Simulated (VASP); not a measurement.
Write the native input for VASP 6.6.1 that does the following.

```
Task                   : single point
Functional             : r2SCAN
Potentials or basis    : VASP PAW PBE potentials, release 64 (Pt)
Cutoff                 : 520 eV
k mesh                 : 12 × 12 × 12
Occupations            : fermi-dirac, width 0.08 eV
Spin                   : no spin polarisation
Dipole correction      : no
Further INCAR settings : ALGO = Normal; EDIFF = 1e-07; NBANDS = 11
```

Pt:

```xyz
1
Lattice="2.6595 0.0000 0.0000 0.0000 2.6595 0.0000 0.0000 0.0000 2.6595" Properties=species:S:1:pos:R:3 pbc="T T T"
Pt    0.0000    0.0000    0.0000
```

This isn't the form of Pt at room conditions, which is fcc.

The cell isn't the ideal one: functional r2scan, volume scaled by 1.04.

The input as run:

POSCAR

```
Pt
1.0
    2.6594901687      0.0000000000      0.0000000000
    0.0000000000      2.6594901687      0.0000000000
    0.0000000000      0.0000000000      2.6594901687
Pt
1
Direct
    0.0000000000      0.0000000000      0.0000000000
```

INCAR.step1

```
SYSTEM = Pt
PREC = Accurate
ENCUT = 520
ISMEAR = -1
SIGMA = 0.08
LREAL = .False.
LASPH = .True.
NELM = 100
NBANDS = 11
GGA = PE
ALGO = Normal
EDIFF = 1E-4
LWAVE = .True.
LCHARG = .False.
```

INCAR.step2

```
SYSTEM = Pt
PREC = Accurate
ENCUT = 520
EDIFF = 1E-7
ISMEAR = -1
SIGMA = 0.08
LREAL = .False.
LASPH = .True.
NELM = 100
ALGO = Normal
ISIF = 2
LWAVE = .False.
LCHARG = .False.
METAGGA = R2SCAN
LMIXTAU = .True.
NBANDS = 11
ISTART = 1
```

KPOINTS

```
regular mesh
0
Gamma
  12 12 12
  0 0 0
```

Potentials or basis: VASP PAW PBE potentials, release 64 (Pt).

Command:

```console
$ cat potpaw_PBE.64/Pt/POTCAR > POTCAR
$ cp INCAR.step1 INCAR
$ mpirun -np 1 vasp_std > vasp.out
$ cp INCAR.step2 INCAR
$ mpirun -np 1 vasp_std > vasp.out
```

Results of the run:

| Quantity | Value |
| --- | --- |
| Pressure | -10.7 GPa |
| Band gap on the k mesh | none (metal or under the smearing width) |

Caveat: the PAW data sets were made with another functional, which shifts forces and pressure a little.

Wall time 20 s on 1 thread of Intel(R) Xeon(R) 6975P-C (Granite Rapids), with other jobs on the host, peak memory 0.14 GiB.
